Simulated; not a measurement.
**From the elastic tensor of YS to moduli and sound speeds**

Method: DFT PBE, scalar-relativistic, plane waves, PAW. Cutoff 420 eV, 20×20×20 k-points (Γ-centred), Fermi-Dirac smearing of 0.15 eV. No spin polarisation.

Space group Fm-3m (No. 225), cubic, a = 5.532 Å. Y is surrounded by 6 S at 2.77 Å; S has 6 Y at 2.77 Å.

It comes from a database structure that was distorted and then relaxed. In a metal, frequencies and elastic constants depend on the k mesh and the smearing, soft modes and shear constants most.

Relaxed-ion constants (GPa, on the Cartesian axes of the calculation):
```
226.3  26.5  26.5   0.0   0.0   0.0
 26.5 226.3  26.5   0.0   0.0   0.0
 26.5  26.5 226.3   0.0   0.0   0.0
  0.0   0.0   0.0  24.6   0.0   0.0
  0.0   0.0   0.0   0.0  24.6   0.0
  0.0   0.0   0.0   0.0   0.0  24.6
```

Density 4.745 g/cm³; 2 atoms in 42.33 Å³.

With S = C⁻¹: B_V = (C11+C22+C33+2(C12+C13+C23))/9, G_V = (C11+C22+C33−C12−C13−C23+3(C44+C55+C66))/15, 1/B_R = S11+S22+S33+2(S12+S13+S23), 15/G_R = 4(S11+S22+S33−S12−S13−S23)+3(S44+S55+S66); Hill is their mean. Then v_l = √((B+4G/3)/ρ), v_t = √(G/ρ), v_m = [(2/v_t³+1/v_l³)/3]^(−1/3) and Θ = (ħ/k_B)·v_m·(6π²n/V)^(1/3) for n atoms in the volume V; E = 9BG/(3B+G), ν = (3B−2G)/(2(3B+G)) and A^U = 5G_V/G_R + B_V/B_R − 6.

```json
{
 "Bulk modulus, Voigt / Reuss / Hill": "93.1 / 93.1 / 93.1 GPa",
 "Shear modulus, Voigt / Reuss / Hill": "54.7 / 35.2 / 44.9 GPa",
 "Young's modulus": "116 GPa",
 "Poisson ratio": "0.292",
 "Pugh ratio B/G": "2.07 (over 1.75, the rule of thumb for ductile)",
 "Universal anisotropy index": "2.78",
 "Longitudinal and transverse sound speeds": "5678 and 3077 m/s",
 "Debye temperature from the mean sound speed": "370 K"
}
```

Cost: the PBE elastic-constant run behind this (2 atoms in its input) took 3.2 min on one thread of Intel Xeon at 2.7 GHz, with a peak memory of 1.1 GiB. Command: `dft run input.yaml --threads 1 --pin off --max-ram 2560MiB --backend cpu --events-out ev --progress --plain --runs-dir out`. The host was shared, and the program was a development build.
